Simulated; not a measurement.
Method: DFT PBE, scalar-relativistic, plane waves, PAW. Settings: cutoff 420 eV, Γ-centred meshes spaced at most about 0.3 Å⁻¹, and about 0.25 Å⁻¹ or finer for metals (2π included), Gaussian smearing. No spin polarisation.

Temperature and zero-point effects are left out.

Question: Order these relaxed structures of Sn5As by energy, lowest first, with the energy over the lowest of them.
A.

```
Sn As
1.0
     5.83241    0.00000    0.00000
    -2.91621    5.05102    0.00000
     0.00000    0.00000    5.33939
Sn As
5 1
Cartesian
  1.8837 0.0000 2.6697
  1.9744 3.4197 2.6697
  -0.9418 1.6313 2.6697
  0.0000 3.3673 0.0000
  2.9162 1.6837 0.0000
  0.0000 0.0000 0.0000
```

B.

```
Sn As
1.0
     4.73157    0.00000    0.00000
    -2.36578    4.09766    0.00000
     0.00000    0.00000   10.94022
Sn As
5 1
Direct
  0.66667 0.33333 0.67068
  0.66667 0.33333 0.93632
  0.00000 0.00000 0.24041
  0.33333 0.66667 0.32237
  0.33333 0.66667 0.58644
  0.00000 0.00000 0.99378
```

C.

```
Sn As
1.0
     4.18348    0.00000    0.00000
    -2.09174    3.62300    0.00000
     0.00000    0.00000   22.21732
Sn As
10 2
Direct
  0.00000 0.00000 0.37001
  0.33333 0.66667 0.45822
  0.66667 0.33333 0.28515
  0.00000 0.00000 0.10468
  0.33333 0.66667 0.19981
  0.33333 0.66667 0.71485
  0.00000 0.00000 0.62999
  0.66667 0.33333 0.54178
  0.00000 0.00000 0.89532
  0.66667 0.33333 0.80019
  0.66667 0.33333 0.04281
  0.33333 0.66667 0.95719
```

Answer: B (0 meV/atom), C (47 meV/atom), A (90 meV/atom). Forms: B P3m1; C P-3m1; A P-62m. Counting Sn atoms around As (those within 1.25 times the shortest such distance or 1.15 times the sum of covalent radii; the shortest distance is added where it is long for a bond): B has As 4; C has As 3; A has As 12 from 3.3 Å. All come from invented guesses.

Cells relaxed within their symmetry can be saddle points. Some candidate types were left out of the draw beforehand, so a known form may be missing.
